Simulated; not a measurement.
All numbers below come from DFT PBE, scalar-relativistic, plane waves, PAW. All cells share a 420 eV cutoff and Γ-centred k meshes spaced at most about 0.3 Å⁻¹ (about 0.25 or finer for metals, 2π included). No spin polarisation.

All energies are static (0 K, no zero-point motion).

Question: Which of these relaxed structures of Sn₂As is the lowest in energy?
A.

```
CELL_PARAMETERS angstrom
4.53581 -3.17818 0.00000
4.53581 3.17818 0.00000
0.00000 0.00000 5.50276
ATOMIC_POSITIONS crystal
Sn 0.06554 0.29738 0.75000
Sn 0.70263 0.93446 0.75000
Sn 0.93446 0.70263 0.25000
Sn 0.29738 0.06554 0.25000
As 0.49889 0.50111 0.75000
As 0.50111 0.49889 0.25000
```

B.

```
CELL_PARAMETERS angstrom
-1.83093 1.83093 5.67572
1.83093 -1.83093 5.67572
1.83093 1.83093 -5.67572
ATOMIC_POSITIONS crystal
Sn 0.64216 0.64216 0.00000
Sn 0.35784 0.35784 0.00000
As 0.00000 0.00000 0.00000
```

C.

```
CELL_PARAMETERS angstrom
-3.55977 3.55977 3.08867
3.55977 -3.55977 3.08867
3.55977 3.55977 -3.08867
ATOMIC_POSITIONS crystal
Sn 0.15663 0.65663 0.81327
Sn 0.84337 0.34337 0.18673
Sn 0.34337 0.15663 0.50000
Sn 0.65663 0.84337 0.50000
As 0.25000 0.25000 0.00000
As 0.75000 0.75000 0.00000
```

Answer: B. The next of these, A, lies 37 meV/atom higher. Forms: B I4/mmm; A Cmcm; C I4/mcm. Counting As atoms around Sn (those within 1.25 times the shortest such distance or 1.15 times the sum of covalent radii, 1.27 where that leaves under three; the shortest distance is added where it exceeds 1.18 times the sum of covalent radii): B has Sn 4 from 3.1 Å; A has Sn 2; C has Sn 4 from 3.1 Å. All come from invented guesses. The lowest form computed isn't among them: it has the anti-cadmium iodide type, space group P-3m1 (No. 164), 26.7 Å³/atom and lies 83 meV/atom below the best shown. Even the lowest of the cells shown lies +0.08 eV/atom against the elements.

The k mesh leaves some 4 meV/atom of noise in the energy of each metallic cell. No dispersion correction is applied, so the spacing and binding between layers, chains or molecules are poorly described (I4/mmm), and this can change margins and order among such cells. In I4/mmm an odd number of electrons in the primitive cell allows no gap without spin; a larger cell or a magnetic state could open one. Cells relaxed within their symmetry can be saddle points. Some types were kept out of the candidates beforehand, so the set may lack a known form.
